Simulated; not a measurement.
## Harmonic thermodynamics of Mg3ZnO4

Method: DFT PBE, scalar-relativistic, plane waves, PAW. Cutoff 420 eV, 8×8×4 k-points (Γ-centred), fixed occupations. No spin polarisation. Phonons by linear response, acoustic sum rule imposed.

Relaxed structure:
Space group P-4m2 (No. 115). a = 3.272 Å, b = 3.272 Å, c = 9.161 Å, α = 90.00°, β = 90.00°, γ = 90.00°
```
atom  site  symmetry       x       y       z
  Mg    1a      -4m2  0.0000  0.0000  0.0000
  Mg    2f      2mm. 0.5000  0.5000  0.2508
  Zn    1d      -4m2  0.0000  0.0000  0.5000
   O    2g      2mm. 0.5000  0.0000  0.3733
   O    2g      2mm. 0.5000  0.0000  0.8746
```

It was reached by relaxing an invented guess, and it needn't be the stable form of this composition. The q mesh is coarse, so values between its points are rough.

Force constants from linear response on a 2×2×1 q mesh, interpolated to a fine mesh.

Phonon density of states, in bins of 10 cm⁻¹:
bin centre (cm⁻¹), share of modes (%) and a bar:
```
        5        0.0
       15        0.0
       25        0.0
       35        0.1
       45        0.2 #
       55        0.3 #
       65        0.4 #
       75        0.6 ##
       85        0.8 ###
       95        1.1 ####
      105        1.3 #####
      115        1.7 ######
      125        2.0 #######
      135        2.0 #######
      145        1.7 ######
      155        1.9 #######
      165        2.3 ########
      175        1.6 ######
      185        1.5 #####
      195        1.6 ######
      205        1.7 ######
      215        1.6 ######
      225        1.9 #######
      235        2.0 #######
      245        1.6 ######
      255        1.5 #####
      265        1.2 ####
      275        1.2 ####
      285        1.5 #####
      295        1.8 ######
      305        1.3 #####
      315        0.8 ###
      325        0.7 ###
      335        0.8 ###
      345        1.0 ####
      355        1.0 ###
      365        0.9 ###
      375        1.5 #####
      385        1.8 ######
      395        2.6 #########
      405        2.1 #######
      415        1.3 #####
      425        1.0 ###
      435        1.1 ####
      445        1.0 ###
      455        1.4 #####
      465        3.4 ############
      475        5.6 ####################
      485        8.5 ##############################
      495        3.5 ############
      505        4.3 ###############
      515        5.5 ###################
      525        2.4 #########
      535        1.3 #####
      545        1.2 ####
      555        1.2 ####
      565        1.1 ####
      575        0.9 ###
      585        0.7 ###
      595        0.6 ##
      605        0.6 ##
      615        0.6 ##
      625        0.5 ##
      635        0.3 #
      645        0.2 #
      655        0.0
      665        0.0
```

Question: How much zero-point energy does an atom carry?

Answer: 67.7 meV.

Question: How large are the vibrational entropy and heat capacity at 300 K?

Answer: S = 2.10 k_B and C_V = 2.29 k_B per atom, 76 % of the Dulong–Petit value.

Question: Tabulate them against temperature.

Answer:
```
T (K)  F_vib (meV/atom)  S (k_B/atom)  C_V (k_B/atom)
  100              66.6          0.42            0.77
  200              59.3          1.28            1.75
  300              44.7          2.10            2.29
  400              23.4          2.80            2.56
  500              -3.3          3.39            2.70
  600             -34.7          3.89            2.79
  700             -70.2          4.33            2.84
  800            -109.1          4.71            2.88
  900            -151.2          5.05            2.90
 1000            -196.1          5.36            2.92
```

Time and hardware: the PBE phonon run behind this took 18 min of wall time on one thread of Intel Xeon 6975P-C (Granite Rapids), with a peak memory of 2 GiB. The command was `dft run input.yaml --threads 1 --pin off --max-ram 2560MiB --backend cpu --events-out ev --progress --plain --runs-dir out`. The host was shared, and the program was a development build.
